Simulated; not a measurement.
# 5 guesses for CF₃ and where they end

All numbers below come from an electronic-structure code, DFT PBE+D3(BJ), scalar-relativistic, plane waves, PAW. Settings: cutoff 420 eV, Γ-centred meshes spaced at most about 0.3 Å⁻¹, and about 0.25 Å⁻¹ or finer for metals (2π included), Gaussian smearing. Collinear spin in cells that started with moments and kept them past the coarse steps, no spin elsewhere.

Each guess was relaxed in cell and atoms at zero pressure, within the symmetry of its start. These are static total energies at zero pressure. Coordination counts F atoms around C (those within 1.25 times the shortest such distance or 1.15 times the sum of covalent radii, 1.27 where that leaves under three; a plus sign parts nearer from farther groups; the shortest distance is added where it exceeds 1.18 times the sum of covalent radii).

```csv
guess,made from,start group,V start (Å³/atom),end group,V end (Å³/atom),coordination at the end,gap on mesh (eV),largest moment (μB),E over the lowest end (meV/atom)
1,DyHo3 type,Pm-3m,14.9,Pm-3m,9.2,C 12 from 2.4 Å,0,0.4,1278
2,random cell,P6/mmm,12.7,?,?,?,?,?,?
3,MoF3 type,Pm-3m,13.4,Pm-3m (ReO3),10.1,C 6 from 1.7 Å,0,-,0
4,ZnCu3 type,P-6m2,10.7,P-6m2,12.6,C 6 from 2.0 Å,0,0.9,797
5,Na3Pd type,Fm-3m,14.2,Fm-3m,9.1,C 8+6 from 2.3 Å,0,0.7,1199
```

Guess 2 as it starts:

```xyz
4
Lattice="4.2365 0.0000 0.0000 -2.1183 3.6689 0.0000 0.0000 0.0000 3.2778" Properties=species:S:1:pos:R:3 pbc="T T T"
C     0.0000    0.0000    0.0000
F     2.1183    0.0000    0.0000
F    -1.0591    1.8345    0.0000
F     1.0591    1.8345    0.0000
```

Question: Fill in the missing row: what does this guess relax into, and where does it rank?

Answer: It ends in space group P6/mmm (No. 191), with a = 4.292 Å, c = 2.575 Å, 10.3 Å³/atom and no gap, with moments up to 0.5 μB. It lies 1.22 eV/atom over the lowest end, above guess 5 and below guess 1. Counting F atoms around C, this end has C 6 from 2.1 Å and the lowest (guess 3) has C 6 from 1.7 Å.

Space group P6/mmm (No. 191). a = 4.292 Å, b = 4.292 Å, c = 2.575 Å, α = 90.00°, β = 90.00°, γ = 120.00°
```
atom  site  symmetry       x       y       z
   C    1a     6/mmm  0.0000  0.0000  0.0000
   F    3f       mmm  0.5000  0.0000  0.0000
```

Formation energies are uncorrected and refer to the elements' standard structures at the same level (F₂ as a molecule).

Question: Is the lowest end bound against the elements?

Answer: No: its formation energy is +0.03 eV/atom. It can't be a ground state, since the elements alone are lower.

In Pm-3m at 10.1 Å³/atom an odd number of electrons in the primitive cell allows no gap without spin; a larger cell or a magnetic state could open one. Another magnetic order may lie lower. Cells relaxed within their symmetry can be saddle points. A lower structure may well exist outside this small set. Some candidate types were left out of the draw beforehand, so a known form may be missing.

Cost: 5 of the runs behind this (PBE+D3(BJ) cell relaxation; inputs of 4 atoms) took 22 s to 8.2 min of wall time each (median 97 s), on one thread of Intel Xeon at 2.5 GHz (Skylake/Cascade Lake). Launch command: `dft run input.yaml --threads 1 --pin off --max-ram 2560MiB --backend cpu --events-out ev --progress --plain --runs-dir out`. The hosts were shared, and the program was a development build.
